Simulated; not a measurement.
# F started on a N site in β-Si3N4, 42 atoms, charge 0 (first site at 0.700, 0.670, 0.417 in fractions of the cell)

All numbers come from an electronic-structure code (PAW, plane waves, no spin–orbit coupling) at the single k point (¼, ¼, ¼) without its symmetry partners. The atoms were relaxed with PBEsol in a fixed cell; other functionals are single points on those atoms unless said otherwise. The valence top and gap of the host come from its small cell on a dense mesh, with the band extrema sought between the mesh points, lined up by the mean potential, PBEsol gap 4.19 eV, HSE06 gap 5.76 eV, r²SCAN gap 4.98 eV.

Cell: a = 7.625 Å, b = 7.625 Å, c = 8.731 Å, α = 90.00°, β = 90.00°, γ = 120.00°.

Nearest atoms after relaxation, from the placed atom (for vacancies from the middle of the vacant sites): Si at 1.77 Å, Si at 1.78 Å, N at 2.25 Å, N at 2.41 Å, N at 2.41 Å, Si at 2.56 Å, Si at 2.60 Å, N at 2.61 Å.

Chemical potentials μ are those of reference phases of the elements at zero temperature by the same functional (the usual solids, diamond for C, grey Sn, and the molecules H2, N2, O2, F2, Cl2, Br2 and S8).

```csv
functional,E(defect) − E(host) − Σ nμ + q·E_VBM (eV),monopole (eV),alignment (eV),formation energy at E_F = VBM (eV),moment (μB),"wall time, shared host"
PBEsol,2.29,0.00,0.00,2.29,0 (no spin),16 s on NVIDIA H100 (relaxation)
HSE06,2.52,0.00,0.00,2.52,0 (no spin),8 s on NVIDIA H100
r²SCAN,2.60,0.00,0.00,2.60,0 (no spin),3.9 s on NVIDIA H100
```

HSE06 one-electron levels near the gap (the ten most localised at most), from the host's valence top:

| level (eV) | spin | filling | atoms sharing it | element of the atom with most weight |
| --- | --- | --- | --- | --- |
| 0.75 | both | 2.00 | 7.0 | Si |
| 5.42 | both | 0.00 | 9.4 | Si |

r²SCAN one-electron levels near the gap (the ten most localised at most), from the host's valence top:

```csv
level (eV),spin,filling,atoms sharing it,element of the atom with most weight
0.63,both,2.00,7.2,Si
4.53,both,0.00,8.9,Si
5.22,both,0.00,26.1,spread
```

All elements are taken at their own reference at once; growth conditions shift these energies, within the limits that competing phases set.

One k point and a cell of this size can leave errors of several tenths of an eV in such numbers.
